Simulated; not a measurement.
Levels of theory for Y₃BN₄ (ordering on wurtzite)

All numbers come from an electronic-structure code. Simulation only: non-magnetic, and no claim that this is the phase found in nature.

The cell is Y₃BN₄ as one 8-atom ordering (P3m1) on the wurtzite lattice (no longer in that coordination); cell and atoms were relaxed with r2SCAN. The symmetry is P3m1 (No. 156, trigonal); conventional cell a = 3.685 Å, c = 10.732 Å, 15.77 Å³ an atom. B is surrounded by 4 N at 1.39–2.18 Å; Y is surrounded by 4 N at 2.25 Å; Y is surrounded by 5 N at 2.20–2.42 Å; Y is surrounded by 4 N at 2.26 Å; N is surrounded by 1 B at 1.39 Å and 3 Y at 2.20 Å; N is surrounded by 4 Y at 2.25–2.26 Å; N is surrounded by 4 Y at 2.25–2.29 Å; N is surrounded by 3 B at 2.18 Å and 2 Y at 2.26–2.42 Å.

```cif
data_structure
_symmetry_space_group_name_H-M 'P3m1'
_symmetry_Int_Tables_number 156
_cell_length_a 3.6849
_cell_length_b 3.6849
_cell_length_c 10.7317
_cell_angle_alpha 90.000
_cell_angle_beta 90.000
_cell_angle_gamma 120.000
_cell_volume 126.20
loop_
_atom_site_label
_atom_site_type_symbol
_atom_site_symmetry_multiplicity
_atom_site_Wyckoff_symbol
_atom_site_fract_x
_atom_site_fract_y
_atom_site_fract_z
_atom_site_occupancy
B1 B 1 b 0.33333 0.66667 0.02675 1
Y1 Y 1 b 0.33333 0.66667 0.48906 1
Y2 Y 1 c 0.66667 0.33333 0.20707 1
Y3 Y 1 c 0.66667 0.33333 0.77050 1
N1 N 1 b 0.33333 0.66667 0.15599 1
N2 N 1 b 0.33333 0.66667 0.69888 1
N3 N 1 c 0.66667 0.33333 0.42024 1
N4 N 1 c 0.66667 0.33333 0.98150 1
```

Band edges at fixed r2SCAN geometry:
```json
{"level": "PBE", "k mesh": "12×12×4", "gap (eV)": "0.43", "kind": "indirect", "edges": "L → Γ", "least direct gap (eV)": "0.92", "rough cost": "50 core-seconds"}
{"level": "PBE+SOC", "k mesh": "12×12×4", "gap (eV)": "0.43", "kind": "indirect", "edges": "L → Γ", "least direct gap (eV)": "0.91", "rough cost": "4 core-minutes"}
{"level": "r2SCAN", "k mesh": "12×12×4", "gap (eV)": "0.56", "kind": "indirect", "edges": "L → Γ", "least direct gap (eV)": "1.02", "rough cost": "70 core-seconds"}
{"level": "HSE06", "k mesh": "6×6×2", "gap (eV)": "1.08", "kind": "indirect", "edges": "L → Γ", "least direct gap (eV)": "1.41", "rough cost": "8 core-minutes"}
{"level": "PBE0", "k mesh": "6×6×2", "gap (eV)": "1.72", "kind": "indirect", "edges": "L → Γ", "least direct gap (eV)": "2.03", "rough cost": "7 core-minutes"}
```
PBE, PBE+SOC: smearing of 0.02 eV; the others have fixed occupations.
Wave cutoffs: 420 eV, 500 eV (r2SCAN).
Costs come from shared machines and give only the order; PBE's includes the band path. The runs had 4 threads of Intel(R) Xeon(R) Platinum 8259CL CPU @ 2.50GHz (Skylake/Cascade Lake) (shared host).

The HSE06 gap is indirect, 1.08 eV (L to Γ), below the direct gap of 1.41 eV at Γ. Spin-orbit coupling changes the PBE gap by 0.00 eV, to 0.43 eV.

r2SCAN covers 20 % of the step from PBE to HSE06, while HSE06 needs about 7 times r2SCAN's rough cost (on a coarser mesh). For gaps to 0.1 eV, spin-orbit coupling (up to 0.01 eV here) can be left out. Among these functionals the gap stays indirect.

Only the levels marked +SOC include spin-orbit coupling.

The meshes of the hybrids are coarse, so their gaps aren't converged to the digits shown.
